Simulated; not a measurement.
## From formation energies to a reaction energy: Cd3TeSe2

Level of theory: DFT PBE, scalar-relativistic, plane waves, PAW. All cells share a 420 eV cutoff and Γ-centred k meshes spaced at most about 0.3 Å⁻¹ (2π included). No spin polarisation.

Energies over the elements count from the elements' standard structures at the same level, with no fitted energy shifts.

These are static total energies at zero pressure. Spin–orbit coupling, which can matter for Te, is left out. The reference forms of Se and Te are held partly by dispersion forces, which this level lacks.

A trial structure of Cd3TeSe2 (reached from: Te and Se ordered on wurtzite sites; relaxed: space group P6_3mc (No. 186), a = 4.482 Å, c = 21.979 Å) has a formation energy of -0.560 eV/atom. At its composition the lowest mixture among the elements and 8 reference phases computed alike (others may be missing) consists of these:

| phase | source | ΔE_f (eV/atom) |
| --- | --- | --- |
| CdSe (F-43m) | Materials Project | -0.633 |
| CdTe (F-43m) | COD | -0.464 |

Problem. Write the balanced decomposition and find its energy per atom, per formula unit and per mole of formula units.

Solution. Balancing Cd, Te and Se gives Cd3TeSe2 → 2 CdSe + CdTe. The left side holds 6 atoms, and the products take 4/6 (CdSe) and 2/6 (CdTe) of them. The mixture therefore lies at 4/6 × (-0.633) + 2/6 × (-0.464) = -0.577 eV/atom. The reaction energy is -0.577 − (-0.560) = -0.017 eV/atom. Times 6 atoms that is -0.102 eV per Cd3TeSe2, and times 96.485 it is -10 kJ per mole of Cd3TeSe2. Decomposition is downhill, so the trial structure is unstable against this mixture. A margin this small is within the errors of the functional.
